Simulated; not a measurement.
The calculation used DFT PBE, scalar-relativistic, plane waves, PAW. Cutoff 420 eV, Γ-centred meshes of about 0.25 Å⁻¹ or finer for metals and 0.3 Å⁻¹ for insulators (2π included), Gaussian smearing. No spin polarisation.

Structures of AlAs₅, relaxed with PBE:

A. Space group P-3m1 (No. 164), trigonal, a = 3.873 Å, c = 22.139 Å. Al has 3 As at 2.42 Å, 1 As at 2.69 Å and 3 Al at 2.85 Å; around As on its first site lie 3 As at 2.57 Å; As on its second site is surrounded by 3 As at 2.57 Å; As on its third site is surrounded by 3 Al at 2.42 Å and 1 Al at 2.69 Å; 2 more sites not described.

B. Space group P3m1 (No. 156), trigonal, a = 3.861 Å, c = 11.189 Å. Al is surrounded by 3 As at 2.39 Å and 1 As at 2.61 Å; As on its first site is surrounded by 3 Al at 2.39 Å; As on its second site has 3 As at 2.56 Å and 1 Al at 2.61 Å; around As on its third site lie 3 As at 2.56 Å; 2 more sites not described.

With PBE the energies per atom relative to A are: B +56 meV.

Question: Does r2SCAN, as single points on these cells at 500 eV, keep the order?

Answer: The order stays A < B.

```tsv
cell	group	coarse PBE screen (meV/atom, to 10)	PBE, fine mesh (meV/atom)	r2SCAN at the PBE cell (meV/atom)	r2SCAN pressure (GPa)	gap PBE (eV)	gap r2SCAN (eV)
A	P-3m1	0	0	0	-1.7	0.00	0.00
B	P3m1	-10	56	57	-1.6	0.00	0.00
```

Energies count from A, gaps are read on the mesh, and pressure is positive in compression.

Weakly bound directions are ill-defined at this level, which has no dispersion term (P-3m1, P3m1), and this can change margins and order among such cells. The zero gap of P-3m1 may come from the functional, which often closes small gaps, or the cell may be a true semimetal. With atoms moved at random, A came back. B had no clear such test and can be a saddle point.

Wall time of the runs with 6 to 12 atoms in the input, where recorded: r2SCAN single point (2 runs), 84 s to 2.1 min each on one thread; PBE cell relaxation (2 runs), 94 s to 7.3 min each on 1 to 4 threads. They ran on AMD EPYC 7R43 (Zen 3). Launch command of the longest: `dft run input.yaml --threads 1 --pin off --max-ram 2560MiB --backend cpu --events-out ev --progress --plain --runs-dir out`. Each time covers all that its run computed. The hosts were shared, and the program was a development build.
